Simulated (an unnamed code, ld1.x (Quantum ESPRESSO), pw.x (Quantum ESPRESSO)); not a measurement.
**chromium: does the TM potential hold in the solid?**

```json
{
 "Element": "Cr",
 "Generator": "ld1.x (Quantum ESPRESSO) 7.5",
 "Type": "norm-conserving Troullier–Martins (Kleinman–Bylander form)",
 "Functional": "PBEsol",
 "Relativity": "scalar-relativistic",
 "Frozen core": "[Ar]",
 "Valence charge": "6",
 "Reference configuration": "3d5 4s0 4p0 (charge +1)",
 "Partial waves": "4s (bound, empty): rc 2.85 bohr; 4p (bound, empty): rc 3.60 bohr; 3d (bound): rc 1.70 bohr",
 "Local potential": "all-electron potential smoothed inside 2.00 bohr (lloc = -1)",
 "Core correction": "none"
}
```

Atomic tests: cutoffs needed: 80 Ry and 100 Ry (the cutoffs (Ry, on a coarse ladder) from which the occupation-weighted sum of valence levels, in a spherical-Bessel basis at the reference potential, stays within 10 and 1 mRy of its value at 400 Ry); ghost test: no extra level below or beside the all-electron valence levels (s, p, d, f tested) (spherical-Bessel basis up to 400 Ry, 20 bohr box); configuration tests: 2 of 7 tests not solved or not reliable.

Crystal test: fcc Cr in pw.x 7.5, no spin, 16³ k-points, Fermi–Dirac smearing 0.01 Ry, cutoffs 120/480 Ry. The reference is all-electron LAPW (unnamed code) with the same functional, mesh and smearing; V0 and B0 come from Birch–Murnaghan fits to the pressures at five volumes. Errors are pseudo minus all-electron; Δ is the rms difference of the E(V) curves that follow from these fits, minima aligned, over ±6 % about the mean V0. Mesh and smearing are coarse, so the numbers serve the comparison and aren't converged zero-temperature values; the lattice is a test structure that the element need not adopt. Spin polarisation and strong correlation are left out, which matters for this element.

All-electron: a0 = 3.582 Å (V0 = 11.49 Å³/atom), B0 = 256.5 GPa.

How far does the potential miss the all-electron equation of state?

mean pressure error (GPa): -11.46. The pressure does not cross zero within the volumes sampled, so no fit is given. The largest radius (3.60 bohr) exceeds half the bond length (2.40 bohr), so the spheres overlap, which is one possible source of error among others. This is a poor potential for the solid. Atomic configuration tests: 2 of 7 tests not solved or not reliable. The logarithmic derivative shows an extra or strongly shifted pseudo pole above the reference energy (s near 0.19 Ry).

| V (Å³/atom) | P all-electron (GPa) | P pseudo (GPa) |
| --- | --- | --- |
| 10.944 | 13.84 | -0.02 |
| 11.232 | 6.14 | -6.38 |
| 11.520 | -0.63 | -11.96 |
| 11.808 | -6.59 | -16.86 |
| 12.096 | -11.83 | -21.14 |

At the middle volume, how do free energy and pressure move when the wave cutoff is lowered (ecutrho kept at four times it)?

| cutoff (Ry) | shift of F (meV/atom) | shift of P (GPa) |
| --- | --- | --- |
| 54 | +3309.9 | -214.14 |
| 72 | +219.8 | -25.65 |
| 96 | +1.9 | +0.02 |

The run at the middle volume (145 k-points, 10 iterations) took about 39 s on one core of a shared host (Neoverse-V1, 32 threads, 247 GiB, load 30).
